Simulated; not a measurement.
Here is an unrelaxed guess for Mg3NiS4.

```cif
data_structure
_symmetry_space_group_name_H-M 'I4/mmm'
_symmetry_Int_Tables_number 139
_cell_length_a 5.3772
_cell_length_b 5.3772
_cell_length_c 10.7543
_cell_angle_alpha 90.000
_cell_angle_beta 90.000
_cell_angle_gamma 90.000
_cell_volume 310.95
loop_
_atom_site_label
_atom_site_type_symbol
_atom_site_symmetry_multiplicity
_atom_site_Wyckoff_symbol
_atom_site_fract_x
_atom_site_fract_y
_atom_site_fract_z
_atom_site_occupancy
Mg1 Mg 4 d 0.00000 0.50000 0.25000 1
Mg2 Mg 2 b 0.50000 0.50000 0.00000 1
Ni1 Ni 2 a 0.00000 0.00000 0.00000 1
S1 S 4 c 0.00000 0.50000 0.00000 1
S2 S 4 e 0.00000 0.00000 0.25000 1
```

These are results of DFT PBE, scalar-relativistic, plane waves, PAW, not measurements. Settings: cutoff 420 eV, Γ-centred mesh 4×4×4 on the computed 8-atom cell, Gaussian smearing of 0.10 eV; collinear spin from starting moments 0.0 0.0 0.0 2.0 0.0 0.0 0.0 0.0 μB.

Formation energies are uncorrected and refer to the elements' standard structures at the same level.

Problem. How far from equilibrium is it?

Solution. The pressure is -8.4 GPa (the mean over three directions, positive in compression), the largest force is 0.53 eV/Å, and the energy is −0.97 eV/atom against the elements. The shortest distance is 2.69 Å.

Problem. How much does it gain on relaxing, and where does it end?

Solution. Relaxing gains under 0.1 eV/atom (the start's value is from the coarse mesh, so the gain is rough) in 12 ionic steps and ends at −1.07 eV/atom on the finer mesh. The symmetry stays I4/mmm (No. 139). The volume per atom shrinks by 14.0 %, from 19.4 to 16.7 Å³. The shortest distance goes from 2.69 Å (Mg–S and Ni–S) to 2.34 Å (Ni–S). Conventional cell: a = 5.132 Å, c = 10.147 Å. Mg on a site of symmetry -4m2 has 6 S at 2.54–2.57 Å; Ni has 2 S at 2.34 Å and 4 S at 2.57 Å; around S on a site of symmetry mmm lie 4 Mg at 2.54–2.57 Å and 2 Ni at 2.57 Å; 2 more sites not described.

The last run used a 10×10×10 mesh for its 8-atom cell and Gaussian smearing of 0.10 eV. No Hubbard U is applied to the 3d shell of Ni. The reference form of S is held partly by dispersion forces, which this level lacks. Trial moments died out on the coarse mesh, so the last step has no spin; another magnetic start might hold. The relaxation can't lower the symmetry of the start. A later test with randomly moved atoms came back to the same energy, though modes that don't fit the test's cell weren't probed.

Wall-clock times with 8 atoms in the input, where recorded: PBE single point, 38 s; PBE cell relaxation (3 runs), 2.1 to 3.6 min each. They ran on one thread of Intel Xeon at 2.5 GHz (Skylake/Cascade Lake). Launch command: `dft run input.yaml --threads 1 --pin off --max-ram 2560MiB --backend cpu --events-out ev --progress --plain --runs-dir out`. The times give a sense of scale, and aren't a controlled comparison. The hosts were shared, so the times are rough. The program was a development build.
